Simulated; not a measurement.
# TiS2 in the CdI2-type structure

Level of theory: DFT, PBE, scalar-relativistic, no spin polarisation; plane waves to 420 eV with PAW datasets, 4×4×4 k-mesh, Gaussian smearing of 0.05 eV; PAW files: the program's generated set soft_2.

```
CELL_PARAMETERS angstrom
6.83203 0.00000 0.00000
-3.41601 5.91671 0.00000
0.00000 0.00000 6.54847
ATOMIC_POSITIONS crystal
Ti 0.00000 0.00000 0.00000
S 0.16667 0.33333 0.21660
S 0.33333 0.16667 0.78340
Ti 0.00000 0.50000 0.00000
S 0.16667 0.83333 0.21660
S 0.33333 0.66667 0.78340
Ti 0.50000 0.00000 0.00000
S 0.66667 0.33333 0.21660
S 0.83333 0.16667 0.78340
Ti 0.50000 0.50000 0.00000
S 0.66667 0.83333 0.21660
S 0.83333 0.66667 0.78340
```

The compound is reported in the structure type of the start.

The cell above (space group P-3m1 at a tolerance of 0.05 Å) comes from a relaxation within its symmetry on a finer mesh. All atoms were then moved at random (spread 0.10 Å) and the cell was relaxed without symmetry.

Question: Does the structure survive?

Answer: It doesn't stay. The energy falls by 2.5 meV/atom and the symmetry goes from P-3m1 to C2 (No. 5, tolerance 0.05 Å), with a volume change of 1.3 %. The gap goes from zero (metallic) to 0.23 eV.

The relaxed cell:

```
CELL_PARAMETERS angstrom
6.82976 0.00002 0.01774
-3.41486 5.91549 -0.02181
0.01701 -0.01432 6.63505
ATOMIC_POSITIONS crystal
Ti 0.00999 0.99630 0.99572
S 0.16348 0.33076 0.20902
S 0.32761 0.15753 0.78056
Ti 0.98475 0.48376 0.99565
S 0.16424 0.83516 0.21084
S 0.33573 0.66281 0.78052
Ti 0.49746 0.99652 0.99570
S 0.66712 0.32991 0.21083
S 0.83040 0.16563 0.78051
Ti 0.49730 0.50903 0.99566
S 0.65899 0.82708 0.21089
S 0.83129 0.66205 0.78231
```

Conventional cell at that tolerance: a = 11.83 Å, b = 6.83 Å, c = 6.64 Å, α = 90.00°, β = 90.38°, γ = 90.00°.

The structure is built of weakly bound layers, and this functional has no dispersion term, so their spacing and all that hangs on it (volume, the soft elastic constants, low modes, dielectric constants) are poorly given. The k-mesh is coarse, so small energy differences aren't converged.

Wall times with 12 atoms in the input, where recorded: PBE single point, 4.9 s; PBE cell relaxation, 10 min. They ran on 2 threads of Arm Neoverse V2. Launch command: `dft run input.yaml --threads 2 --pin off --max-ram 2662MiB --backend cpu --events-out ev --progress --plain --runs-dir out`. Each time covers all that its run computed. The hosts were shared, and the program was a development build.
